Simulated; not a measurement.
# RbLuS₂, a known structure type with other elements, at an estimated volume

```yaml
crystal:
  lattice:
    - [2.04571, 3.54328, 0.00000]
    - [-2.04571, 3.54328, 0.00000]
    - [0.00000, -2.36218, 7.53173]
  atoms:
    - { symbol: Lu, position: [0.50000, 0.50000, 0.50000] }
    - { symbol: S, position: [0.23210, 0.23210, 0.69630] }
    - { symbol: S, position: [0.76790, 0.76790, 0.30370] }
    - { symbol: Rb, position: [0.00000, 0.00000, 0.00000] }
```

The numbers come from plane-wave PAW DFT: PBE, no spin polarisation, 420 eV, 7×7×7 Γ-centred k points, gaussian occupations (width 0.2391 eV). Nothing was relaxed.

Problem. Metal or insulator? Give the gap.

Solution. The gap is 2.42 eV, indirect (the least direct gap found is 3.07 eV).

Problem. Which element gives electrons and which takes them?

Solution. Bader charges in e: Rb +0.78, Lu +1.95, S -1.36. In the mean Lu gives up most and S takes most.

Problem. What is the formation energy?

Solution. -1.80 eV an atom against the elements' usual phases (free molecules for gases, crystals otherwise, with no correction for O₂ or N₂), so it is bound against them; other compounds may still compete. Relaxing would lower it.

Problem. Where is the largest force?

Solution. The largest is on S3 (and as large on other atoms): 0.54 eV/Å, components (0.00, 0.00, 0.54). It makes 58° with the line to a nearest neighbour, Lu1 at 2.79 Å.

Problem. Is the cell too large or too small?

Solution. The pressure is -2.0 GPa (compression positive), so with the atoms held at these fractions the cell would first shrink. The principal stresses -2.7, -2.7, -0.7 GPa differ, so its shape would change too.

Origin: a known structure type with other elements, at an estimated volume, so it need not be a known compound. Caveats: wide smearing.

The run behind this (4 atoms in its input) took 23 s of wall time on one thread (processor not recorded). The program was a development build.
